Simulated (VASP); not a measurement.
# Sn: relaxation of the cell

Sn, Im-3m (no. 229), 1 atom in the cell. RPBE; PAW potentials Sn_d_GW (PBE set).

What the run is for: choice of potentials; Relaxation passes: 2.

## Input

INCAR.step1:
```
SYSTEM = Sn
GGA = RP
ISMEAR = 1
SIGMA = 0.1
LWAVE = .False.
LCHARG = .False.
NSW = 60
PREC = Accurate
LASPH = .True.
LREAL = .False.
ALGO = Normal
EDIFF = 1E-7
NELM = 120
GGA_COMPAT = .False.
IBRION = 2
ISIF = 3
EDIFFG = -0.005
NELMIN = 4
ENCUT = 500
```

INCAR.step3, as INCAR.step1 but for:
```
- NSW = 60
- IBRION = 2
- ISIF = 3
- EDIFFG = -0.005
- NELMIN = 4
+ ISIF = 2
```

KPOINTS:
```
k-points
0
Gamma
  12 12 12
```

POSCAR.step1:
```
Sn
1.0
   -1.8946518192      1.8946518192      1.8946518192
    1.8946518192     -1.8946518192      1.8946518192
    1.8946518192      1.8946518192     -1.8946518192
Sn
1
Direct
    0.0000000000      0.0000000000      0.0000000000
```

Commands (each step's output is kept before the next begins):
```
cat potpaw_PBE.64/Sn_d_GW/POTCAR > POTCAR
cp INCAR.step1 INCAR
cp POSCAR.step1 POSCAR
mpirun -np 1 vasp_std > vasp.out
cp CONTCAR POSCAR
mpirun -np 1 vasp_std > vasp.out
cp CONTCAR POSCAR
cp INCAR.step3 INCAR
mpirun -np 1 vasp_std > vasp.out
```

## Result

- Volume (A^3): 28.279
- Pressure left (GPa): -0.01
- Ionic steps: 4
- SCF steps in all: 57

Ionic steps (each pass sets up its plane waves anew for its first cell):

| Pass | Step | Energy (eV) | Volume (A^3/atom) | Pressure (GPa) | SCF steps |
|---|---|---|---|---|---|
| 1 | 1 | -3.40179 | 27.2050 | 1.83 | 13 |
| 1 | 2 | -3.40753 | 28.4495 | -0.24 | 10 |
| 1 | 3 | -3.40766 | 28.2792 | 0.00 | 8 |
| 2 | 4 | -3.40781 | 28.2792 | -0.01 | 13 |

The volume after each pass is 28.2792, 28.2792 A^3/atom.

VASP 6.6.1 took 42 s on 1 core (AMD EPYC 9R45 (Zen 5)), a shared host.
